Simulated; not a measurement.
Theory: DFT PBE, scalar-relativistic, plane waves, PAW. Settings: cutoff 420 eV, Γ-centred meshes spaced at most about 0.3 Å⁻¹, and about 0.25 Å⁻¹ or finer for metals (2π included), Gaussian smearing. No spin polarisation.

The zero of energy is the elements' standard structures at the same level (Cl₂ as a molecule); no fitted shifts are applied.

These are static total energies at zero pressure. The comparison covers the computed candidates alone. An odd number of electrons in the primitive cell allows no gap without spin; a larger cell or a magnetic state could open one.

A search for Si2Cl gave 9 distinct relaxed structures. Coordination counts Cl atoms around Si (those within 1.25 times the shortest such distance or 1.15 times the sum of covalent radii, 1.27 where that leaves under three; a plus sign parts nearer from farther groups; the shortest distance is added where it exceeds 1.18 times the sum of covalent radii; a slash parts the counts of unlike sites). Cells relaxed within their symmetry can be saddle points.

**Question.** Which structure of Si2Cl came out lowest?

**Answer.** The one with space group R-3m (No. 166), reached from: close-packed anion layers stacked A, repeated with a shift to B. It has a = 3.881 Å, c = 16.501 Å, 23.9 Å³/atom, no gap on the mesh. Si is surrounded by 3 Si at 2.34 Å and 1 Cl at 2.41 Å; around Cl lie 2 Si at 2.41 Å. Its energy over the elements is −0.10 eV/atom. Whether it is stable depends on the other phases of the system, which aren't compared here. An observed structure of this formula, if there is one, may be missing.

```
CELL_PARAMETERS angstrom
1.94039 1.12029 5.50037
-1.94039 1.12029 5.50037
0.00000 -2.24057 5.50037
ATOMIC_POSITIONS crystal
Si 0.14578 0.14578 0.14578
Si 0.85422 0.85422 0.85422
Cl 0.00000 0.00000 0.00000
```

**Question.** How much higher is the Fd-3m structure with 18.1 Å³/atom and coordination Si 6 from 3.1 Å (reached from: NdMg2 type (Fd-3m))?

**Answer.** 0.62 eV/atom. It has no gap on its mesh.

**Question.** How much higher is the P3m1 structure with 25.2 Å³/atom and coordination Si 1/3+3 from 4.0 Å (reached from: ordered vacancies on the anion sites of wurtzite)?

**Answer.** 141 meV/atom. It has no gap on its mesh. It holds Si–Si nets (shortest 2.43 Å).

Some candidate types were left out of the draw beforehand, so a known form may be missing.
